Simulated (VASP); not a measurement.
Runs of VASP 6.6.1 on LiAlH4. The structure is tetragonal, space group P4/mmm (No. 123). The conventional cell has a = 3.322 Å, b = 3.322 Å, c = 5.775 Å, α = 90.00°, β = 90.00°, γ = 90.00°. Around Li (site symmetry 4/mmm) lie 8 H at 2.61 Å. Al (site symmetry 4/mmm) has 6 H at 1.66 to 1.75 Å as nearest neighbours. H (site symmetry 4mm) is surrounded by 1 Al at 1.75 Å. H (site symmetry mmm) has 2 Al at 1.66 Å as nearest neighbours. The cell was built by a generator and needn't be a form met in nature.

```csv
level,potentials or basis,cutoff (eV),gap on the mesh (eV),pressure (GPa),relaxed volume (Å³/atom),largest force (eV/Å)
RPBE,"VASP PAW PBE potentials, release 64 (Li_sv, Al, H)",600,2.07,0.0,(b),0.01
optB88-vdW,"VASP PAW PBE potentials, release 64 (Li_sv, Al, H)",600,(a),0.0,10.46,0.01
PBE,"VASP PAW PBE potentials, release 64 (Li_sv, Al, H_s)",900,1.84,0.0,10.62,-
PBE,"VASP PAW PBE potentials, release 64 (Li_sv, Al, H_h)",900,1.84,0.0,10.59,-
PBE,"VASP PAW PBE potentials, release 64 (Li_sv_GW, Al_GW, H_GW)",900,1.84,0.0,10.62,-
```

Alike in all rows: task relaxation of cell and atoms; no spin polarisation; cell relaxed; k mesh 6 × 6 × 4; smearing fermi-dirac 0.05 eV.

Task: Estimate the missing entries.

Result: (a) 2.11; (b) 10.85.

Caveats: the cutoff is under 1.25 times the usual one of these potentials, so pressure, stress and relaxed cells hold a basis-set (Pulay) error (some runs); the PAW data sets were made with another functional, which shifts forces and pressure a little (some runs).

A k mesh can miss the band edges.

Wall times with 6 atoms in the input: PBE cell relaxation (3 runs), 26 to 46 s each; RPBE cell relaxation, 43 s; optB88-vdW cell relaxation, 2.5 min. They ran on one MPI rank of Intel Xeon Platinum 8488C (Sapphire Rapids). Launch command: `mpirun -np 1 vasp_std > vasp.out`. This isn't a like-for-like benchmark. The hosts were shared, so the times are rough.
